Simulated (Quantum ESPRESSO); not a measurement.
# Si3F4 (P-3m1) in Quantum ESPRESSO: a series of runs, part 2 of 2

Quantum ESPRESSO 7.5. Earlier steps stand in the parts before.

### Step 3. Projected density of states, vdW-DF-cx

pw.in reads:

```
&CONTROL
  calculation = 'scf'
  prefix = 'pwscf'
  outdir = './tmp'
  pseudo_dir = './pseudo'
  tprnfor = .true.
  tstress = .true.
  disk_io = 'low'
/
&SYSTEM
  ibrav = 0
  nat = 7
  ntyp = 2
  ecutwfc = 45
  ecutrho = 360
  nbnd = 28
  input_dft = 'vdw-df-cx'
  occupations = 'smearing'
  smearing = 'mv'
  degauss = 0.00367493
/
&ELECTRONS
  conv_thr = 1.4d-09
  electron_maxstep = 120
  mixing_beta = 0.5
/
ATOMIC_SPECIES
Si    28.0850 si_pbe_v1.uspp.F.UPF
F     18.9984 f_pbe_v1.4.uspp.F.UPF
CELL_PARAMETERS angstrom
   2.8618744300    0.0000000000    0.0000000000
  -1.4309372200    2.4784559600    0.0000000000
   0.0000000000    0.0000000000   11.2925060000
ATOMIC_POSITIONS crystal
Si     0.0000000000    0.0000000000    0.2449317600
Si     0.0000000000    0.0000000000    0.7550682400
Si     0.0000000000    0.0000000000    0.5000000000
F      0.3333333300    0.6666666700    0.3713778000
F      0.6666666700    0.3333333300    0.6286222000
F      0.6666666700    0.3333333300    0.8752698900
F      0.3333333300    0.6666666700    0.1247301100
K_POINTS automatic
11 11 3 0 0 0
```

nscf.in reads:

```
&CONTROL
  calculation = 'nscf'
  prefix = 'pwscf'
  outdir = './tmp'
  pseudo_dir = './pseudo'
  disk_io = 'low'
/
&SYSTEM
  ibrav = 0
  nat = 7
  ntyp = 2
  ecutwfc = 45
  ecutrho = 360
  nbnd = 28
  input_dft = 'vdw-df-cx'
  occupations = 'tetrahedra_opt'
/
&ELECTRONS
  conv_thr = 1d-08
  electron_maxstep = 120
  mixing_beta = 0.5
/
ATOMIC_SPECIES
Si    28.0850 si_pbe_v1.uspp.F.UPF
F     18.9984 f_pbe_v1.4.uspp.F.UPF
CELL_PARAMETERS angstrom
   2.8618744300    0.0000000000    0.0000000000
  -1.4309372200    2.4784559600    0.0000000000
   0.0000000000    0.0000000000   11.2925060000
ATOMIC_POSITIONS crystal
Si     0.0000000000    0.0000000000    0.2449317600
Si     0.0000000000    0.0000000000    0.7550682400
Si     0.0000000000    0.0000000000    0.5000000000
F      0.3333333300    0.6666666700    0.3713778000
F      0.6666666700    0.3333333300    0.6286222000
F      0.6666666700    0.3333333300    0.8752698900
F      0.3333333300    0.6666666700    0.1247301100
K_POINTS automatic
17 17 5 0 0 0
```

projwfc.in reads:

```
&PROJWFC
  prefix = 'pwscf'
  outdir = './tmp'
  filpdos = 'p'
  Emin = -6
  Emax = 19
  DeltaE = 0.05
/
```

Potentials or basis: GBRV 1.5 PBE.

On the command line:

```bash
$ OMP_NUM_THREADS=1 pw.x -in pw.in > pw.out
$ OMP_NUM_THREADS=1 pw.x -in nscf.in > nscf.out
$ OMP_NUM_THREADS=1 projwfc.x -in projwfc.in > projwfc.out
```

pw.out:

```text
This program is part of the open-source Quantum ESPRESSO suite
     for quantum simulation of materials; please cite
         "P. Giannozzi et al., J. Phys.:Condens. Matter 21 395502 (2009);
         "P. Giannozzi et al., J. Phys.:Condens. Matter 29 465901 (2017);
         "P. Giannozzi et al., J. Chem. Phys. 152 154105 (2020);
     in publications or presentations arising from this work. More details at

     IMPORTANT: XC functional enforced from input :
     Exchange-correlation= VDW-DF-CX
                           (   1   4  27   0   1   0   0)
     Any further DFT definition will be discarded
     Please, verify this is what you really want

     Message from routine setup:
     using ibrav=0 with symmetry is DISCOURAGED, use correct ibrav instead

     G-vector sticks info
     --------------------
     sticks:   dense  smooth     PW     G-vecs:    dense   smooth      PW
     Sum         733     367    109                62373    22033    3771

     Using Slab Decomposition

[... 544 lines left out ...]
     the Fermi energy is     8.7028 ev

!    total energy              =    -222.74001436 Ry
     estimated scf accuracy    <          9.4E-12 Ry
     smearing contrib. (-TS)   =      -0.00012165 Ry
     internal energy E=F+TS    =    -222.73989271 Ry

     The total energy is F=E-TS. E is the sum of the following terms:
     one-electron contribution =     -96.70938834 Ry
     hartree contribution      =      74.52097996 Ry
     xc contribution           =     -50.27797557 Ry
     ewald contribution        =    -150.27350875 Ry

     convergence has been achieved in  13 iterations

     Forces acting on atoms (cartesian axes, Ry/au):

     atom    1 type  1   force =     0.00000000    0.00000000   -0.16501971
     atom    2 type  1   force =    -0.00000000   -0.00000000    0.16501971
     atom    3 type  1   force =    -0.00000000    0.00000000    0.00000000
     atom    4 type  2   force =     0.00000000    0.00000000    0.02048480
     atom    5 type  2   force =     0.00000000   -0.00000000   -0.02048480
     atom    6 type  2   force =     0.00000000    0.00000000    0.02134286
     atom    7 type  2   force =     0.00000000    0.00000000   -0.02134286

     Total force =     0.237093     Total SCF correction =     0.000005

     Computing stress (Cartesian axis) and pressure

          total   stress  (Ry/bohr**3)                   (kbar)     P=      299.23
   0.00121144   0.00000000   0.00000000          178.21        0.00        0.00
   0.00000000   0.00121144   0.00000000            0.00      178.21        0.00
   0.00000000   0.00000000   0.00367944            0.00        0.00      541.26

=------------------------------------------------------------------------------=
   JOB DONE.
=------------------------------------------------------------------------------=
```

nscf.out:

```text
This program is part of the open-source Quantum ESPRESSO suite
     for quantum simulation of materials; please cite
         "P. Giannozzi et al., J. Phys.:Condens. Matter 21 395502 (2009);
         "P. Giannozzi et al., J. Phys.:Condens. Matter 29 465901 (2017);
         "P. Giannozzi et al., J. Chem. Phys. 152 154105 (2020);
     in publications or presentations arising from this work. More details at

[... 137 lines left out ...]

     Number of k-points >= 100: set verbosity='high' to print the bands.

     the Fermi energy is     8.6803 ev
     (compare with:     8.7028 eV, computed in scf)

=------------------------------------------------------------------------------=
   JOB DONE.
=------------------------------------------------------------------------------=
```

projwfc.out:

```text
This program is part of the open-source Quantum ESPRESSO suite
     for quantum simulation of materials; please cite
         "P. Giannozzi et al., J. Phys.:Condens. Matter 21 395502 (2009);
         "P. Giannozzi et al., J. Phys.:Condens. Matter 29 465901 (2017);
         "P. Giannozzi et al., J. Chem. Phys. 152 154105 (2020);
[... 108 lines left out ...]
     Atom #   7: total charge =   7.3995, s =  1.9094,
     Atom #   7: total charge =   7.3995, p =  5.4901, pz=  1.8517, px=  1.8192, py=  1.8192,
     Spilling Parameter:   0.0086

=------------------------------------------------------------------------------=
   JOB DONE.
=------------------------------------------------------------------------------=
```

It took 6.8 min on 1 thread of Intel Xeon Platinum 8488C (Sapphire Rapids), shared host; peak memory 0.31 GiB.

What came out:

| Item | Value |
| --- | --- |
| Free energy | -3030.5323 eV |
| Pressure | 29.9 GPa |
| Largest force | 4.243 eV/Å |
| Band gap on the k mesh | none (metal or under the smearing width) |
| Loewdin charges | Si +0.71, +0.45; F -0.37, -0.40 e |

Forces on the atoms (eV/Å):
```
Si   0.000  0.000 -4.243
Si   0.000  0.000  4.243
Si   0.000  0.000  0.000
F    0.000  0.000  0.527
F    0.000  0.000 -0.527
F    0.000  0.000  0.549
F    0.000  0.000 -0.549
```

States per cell in windows of 1 eV (zero at the Fermi level; states under -8 eV left out):
```csv
from (eV),total,F#6 p wfc2,F#7 p wfc2,Si#3 p wfc2,Si#1 p wfc2,Si#2 p wfc2,F#4 p wfc2
-8.0,1.61,0.37,0.37,0.03,0.08,0.08,0.24
-7.0,4.79,1.95,1.95,0.05,0.19,0.19,0.12
-6.0,3.62,1.62,1.62,0.01,0.07,0.07,0.06
-5.0,0.78,0.07,0.07,0.07,0.02,0.02,0.13
-4.0,1.44,0.13,0.13,0.11,0.05,0.05,0.12
-3.0,3.14,0.47,0.47,0.22,0.16,0.16,0.21
-2.0,0.98,0.09,0.09,0.10,0.08,0.08,0.07
-1.0,1.64,0.09,0.09,0.32,0.27,0.27,0.09
0.0,2.29,0.09,0.09,0.61,0.35,0.35,0.13
1.0,1.32,0.02,0.02,0.51,0.17,0.17,0.07
2.0,2.61,0.06,0.06,0.96,0.40,0.40,0.12
3.0,2.43,0.08,0.08,0.35,0.66,0.66,0.06
4.0,2.72,0.09,0.09,0.47,0.82,0.82,0.05
5.0,2.94,0.08,0.08,0.59,0.92,0.92,0.05
6.0,1.10,0.01,0.01,0.20,0.37,0.37,0.01
```

Caveat: the potentials were made for another functional, which shifts forces and pressure; the pressure on the cell as given is tens of GPa.
